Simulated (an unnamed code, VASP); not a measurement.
# CaS in VASP and in the unnamed code

```
Ca S
1.0
     0.00000    2.78204    2.78204
     2.78204    0.00000    2.78204
     2.78204    2.78204    0.00000
Ca S
1 1
Direct
  0.00000 0.00000 0.00000
  0.50000 0.50000 0.50000
```

The cell comes from a database or a generator and needn't be the stable form of this composition.

Alike in both runs: functional LDA; k mesh 8 × 8 × 8; occupations gaussian, width 0.02 eV; no spin polarisation.

The unnamed code relaxed the structure, and its values are those at the end. VASP's run is a single point on that final structure, the one shown.

|  | VASP | unnamed code |
| --- | --- | --- |
| version | VASP 6.6.1 | unnamed code |
| potentials or method | VASP PAW LDA potentials, release 64 (Ca_sv, S) | scalar-relativistic, plane waves, PAW |
| plane-wave cutoff (eV) | 520 | 420 |
| valence electrons in the cell | 16 | 16 |

|  | VASP | unnamed code | unnamed code less VASP |
| --- | --- | --- | --- |
| gap on the k mesh at the Fermi level (eV) | 1.96 | 1.97 | +0.012 |
| least direct gap on the mesh (eV) | 2.83 | 2.84 | +0.012 |
| pressure (GPa) | 0.3 | 0.0 | -0.27 |

A k mesh can miss the band edges. Expect the measured gap to be larger: semilocal functionals such as LDA lack the derivative discontinuity.

Cost of the runs:

|  | VASP | unnamed code |
| --- | --- | --- |
| wall time | not given | 3.3 s |
| run on | 1 core | 4 threads |
| processor | Intel Xeon Platinum 8259CL (Skylake/Cascade Lake) | Intel Xeon Platinum 8259CL (Skylake/Cascade Lake) |
| launch command | `mpirun -np 1 vasp_std > vasp.out` | `dft run input.yaml --threads 4 --pin off --max-ram 8192MiB --backend cpu --events-out ev --progress --plain --runs-dir out` |

Each time is that of a single run on a host shared with other jobs, which can slow it. The unnamed code's time covers its whole relaxation, of 6 steps. The unnamed code was a development build. These times show the scale of the cost.
